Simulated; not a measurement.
# In started on a P site in zincblende InP, 64 atoms, charge +1

All numbers below come from DFT, PBEsol, PAW, plane waves.

Command:

```sh
dft run in.yaml --threads 8 --pin off --max-ram 118750MiB --runs-dir r --events-out ev --progress --plain --backend cuda --devices 0, --max-vram 170GiB
```

The input less its lattice and atoms (starting moments on atoms near the defect: 1 μB in all):

```yaml
crystal:
  symmetry: { detect: false }
kpoints:
  mp_grid: { grid: [1, 1, 1], shift: [0.25, 0.25, 0.25] }
hamiltonian:
  xc: pbesol
total_charge: 1
magnetization:
  spin_polarized: true
scf:
  occupations: { method: fermi_dirac, width: 0.01 }
relax:
  f_tol: 0.03
  max_steps: 80
  escape_saddle: false
  adjacent_minimum: "off"
output:
  forces: true
  eigenvalues: true
  populations: true
  charged_corrections: { epsilon: 12.5 }
```

Start:

```xyz
64
Lattice="11.7560 0.0000 0.0000 0.0000 11.7560 0.0000 0.0000 0.0000 11.7560" Properties=species:S:1:pos:R:3 pbc="T T T"
In   11.7367   11.7398   11.7544
In    0.0016   11.7506    5.9322
In    0.0045    5.8516    0.0160
In   11.7440    5.8655    5.8486
In    5.8714    0.0012    0.0151
In    5.9033    0.0454    5.8659
In    5.9145    5.9155   11.7444
In    5.8618    5.8785    5.8648
In    7.3581    7.3758    7.3437
In    2.9430    2.9792   11.7499
In    2.8932    2.9467    5.8651
In    2.9306    8.8300   11.7328
In    2.9275    8.8308    5.8727
In    8.7846    2.9393    0.0029
In    8.8196    2.8946    5.9092
In    8.7906    8.8181   11.7262
In    8.8464    8.8582    5.8455
In    2.9309   11.6925    2.9290
In    2.9288   11.7316    8.8258
In    2.9102    5.9139    2.9444
In    2.9188    5.8681    8.8097
In    8.8283    0.0045    2.9275
In    8.8181   11.7251    8.8070
In    8.8392    5.9144    2.9354
In    8.8418    5.8820    8.8349
In   11.7412    2.9407    2.9106
In    0.0259    2.9485    8.8627
In   11.7552    8.8149    2.9086
In   11.7536    8.8269    8.8539
In    5.9004    2.9437    2.9473
In    5.8611    2.9380    8.8222
In    5.8446    8.8285    2.9401
In    5.8686    8.8638    8.8196
P     1.4737    1.4651    1.4635
P     1.4375    1.4652    7.3585
P     1.4742    7.3725    1.4417
P     1.4618    7.3580    7.3394
P     7.3550    1.4543    1.4754
P     7.3308    1.5183    7.3518
P     7.3152    7.3148    1.4619
P     4.4015    4.4169    1.4885
P     4.3893    4.3858    7.3667
P     4.4004   10.2981    1.4770
P     4.4193   10.2916    7.3536
P    10.2744    4.3981    1.4607
P    10.2888    4.4312    7.3883
P    10.3010   10.3126    1.4754
P    10.2898   10.2674    7.3413
P     4.3954    1.4925    4.4053
P     4.3873    1.4796   10.3074
P     4.3960    7.3441    4.4119
P     4.4504    7.3251   10.2730
P    10.3178    1.4776    4.4228
P    10.3058    1.4617   10.2666
P    10.2802    7.3190    4.4393
P    10.2334    7.3607   10.2953
P     1.4667    4.4020    4.4040
P     1.5106    4.3948   10.2820
P     1.4627   10.2881    4.3831
P     1.4602   10.3100   10.3116
P     7.3419    4.3975    4.4135
P     7.3592    4.3972   10.2524
P     7.3562   10.2839    4.4159
P     7.3603   10.2783   10.2961
```

Steps:

```
 step  energy less the first (eV)  largest force component (eV/Å)
start                       0.000                           1.175
    1                      -0.959                           0.257
    2                      -0.971                           0.437
    3                      -1.034                           0.117
    4                      -1.040                           0.036
    5                      -1.041                           0.015
```

A structure on the way, about -0.96 eV from the start:

```xyz
64
Lattice="11.7560 0.0000 0.0000 0.0000 11.7560 0.0000 0.0000 0.0000 11.7560" Properties=species:S:1:pos:R:3 pbc="T T T"
In   11.7489    0.0121    0.0131
In    0.0177    0.0175    5.8878
In    0.0060    5.8594    0.0151
In    0.0138    5.8666    5.8751
In    5.8640    0.0259    0.0197
In    5.8793    0.0502    5.8662
In    5.8885    5.8843    0.0171
In    5.7830    5.7751    5.7871
In    7.3230    7.3270    7.3169
In    2.9502    2.9573    0.0197
In    2.9166    2.9320    5.8657
In    2.9392    8.8339   11.7494
In    2.9284    8.8131    5.8707
In    8.8204    2.9210    0.0055
In    8.8131    2.9294    5.8851
In    8.8043    8.8195    0.0073
In    8.9535    8.9735    5.7631
In    2.9309   11.7480    2.9391
In    2.9287    0.0174    8.8384
In    2.9273    5.8902    2.9286
In    2.9306    5.8717    8.7893
In    8.8498    0.0261    2.9318
In    8.8168    0.0028    8.8128
In    8.8042    5.8723    2.9392
In    8.9573    5.7818    8.9472
In   11.7560    2.9295    2.9258
In    0.0202    2.9298    8.8605
In    0.0096    8.8360    2.9176
In    0.0037    8.8081    8.8374
In    5.8777    2.9426    2.9399
In    5.8453    2.9360    8.8102
In    5.8492    8.8052    2.9411
In    5.7729    8.9827    8.9407
P     1.4735    1.4680    1.4621
P     1.4666    1.4708    7.3475
P     1.4631    7.3428    1.4484
P     1.4558    7.3537    7.3496
P     7.3385    1.4644    1.4756
P     7.3479    1.4714    7.3652
P     7.3424    7.3559    1.4776
P     4.4123    4.4213    1.4709
P     4.3573    4.3663    7.3359
P     4.4047   10.2855    1.4647
P     4.3828   10.3282    7.3178
P    10.2758    4.4000    1.4656
P    10.3193    4.3791    7.3428
P    10.2733   10.2793    1.4638
P    10.3256   10.3142    7.3571
P     4.3857    1.4666    4.3888
P     4.4000    1.4679   10.2965
P     4.3625    7.3438    4.3824
P     4.3985    7.3255   10.2856
P    10.2932    1.4705    4.4203
P    10.2767    1.4630   10.2870
P    10.3032    7.3292    4.3876
P    10.3198    7.3493   10.3433
P     1.4580    4.4061    4.3879
P     1.4798    4.4168   10.2948
P     1.4565   10.2862    4.4115
P     1.4628   10.2905   10.2919
P     7.3611    4.3697    4.3787
P     7.3246    4.3816   10.2978
P     7.3262   10.3148    4.3744
P     7.3491   10.3356   10.3307
```

End:

```xyz
64
Lattice="11.7560 0.0000 0.0000 0.0000 11.7560 0.0000 0.0000 0.0000 11.7560" Properties=species:S:1:pos:R:3 pbc="T T T"
In    0.0068   11.7450    0.0180
In    0.0314    0.0321    5.8636
In    0.0332    5.8641    0.0384
In    0.0048    5.8714    5.8887
In    5.8601    0.0320    0.0367
In    5.8560    0.0498    5.8651
In    5.8878    5.8796   11.7489
In    5.7674    5.7605    5.7785
In    7.3101    7.2655    7.3427
In    2.9349    2.9340   11.7498
In    2.8974    2.9180    5.8517
In    2.9531    8.8174   11.7474
In    2.9317    8.7837    5.8558
In    8.8320    2.9353    0.0244
In    8.7934    2.9396    5.8639
In    8.8200    8.8013    0.0213
In    8.9698    9.0861    5.8142
In    2.9231   11.7399    2.9283
In    2.9170    0.0249    8.8352
In    2.9098    5.8616    2.9072
In    2.9473    5.8645    8.7880
In    8.8246    0.0136    2.9269
In    8.8213    0.0587    8.8361
In    8.7774    5.8614    2.9481
In    8.9975    5.7842    8.9554
In   11.7431    2.9312    2.9378
In    0.0297    2.9250    8.8416
In   11.7419    8.8162    2.9527
In    0.0294    8.8004    8.8341
In    5.8505    2.9224    2.8995
In    5.8626    2.9427    8.7988
In    5.8511    8.7781    2.9367
In    5.8118    9.0880    8.9280
P     1.4644    1.4686    1.4690
P     1.4652    1.4676    7.3468
P     1.4667    7.3575    1.4698
P     1.4677    7.3406    7.3441
P     7.3447    1.4687    1.4701
P     7.3396    1.4735    7.3438
P     7.3393    7.3405    1.4685
P     4.3967    4.4134    1.4411
P     4.3478    4.3438    7.3235
P     4.4082   10.2748    1.4679
P     4.3558   10.3303    7.3010
P    10.2811    4.4181    1.4838
P    10.3175    4.3564    7.3343
P    10.2792   10.2760    1.4804
P    10.3593   10.3663    7.4177
P     4.3770    1.4728    4.3762
P     4.4092    1.4684   10.2847
P     4.3523    7.3143    4.3589
P     4.4517    7.3500   10.2275
P    10.2765    1.4624    4.4109
P    10.3062    1.4799   10.3135
P    10.2283    7.3365    4.4548
P    10.3491    7.3599   10.3516
P     1.4458    4.4084    4.3909
P     1.4801    4.4187   10.2878
P     1.4582   10.2737    4.4098
P     1.4776   10.2831   10.2935
P     7.3164    4.3469    4.3568
P     7.3441    4.3828   10.2931
P     7.2976   10.3061    4.3860
P     7.3954   10.3632   10.3586
```

The calculation finished and met its thresholds.

Time: 7.6 s of wall time on one NVIDIA GB200 with 8 processor threads, on a host shared with other runs; peak host memory 2.1 GiB.

Task: How much energy did the relaxation gain, and which atom moved most?

Result: 1.04 eV in 5 steps, from a start with small random displacements; atom 17 (In) moved 0.26 Å, the median atom 0.05 Å (drift of the whole cell removed).

The moment started at 1 μB and ended at 1.0 μB; no other spin state is shown. The one k point has no symmetry partners, which can distort the end along one axis.
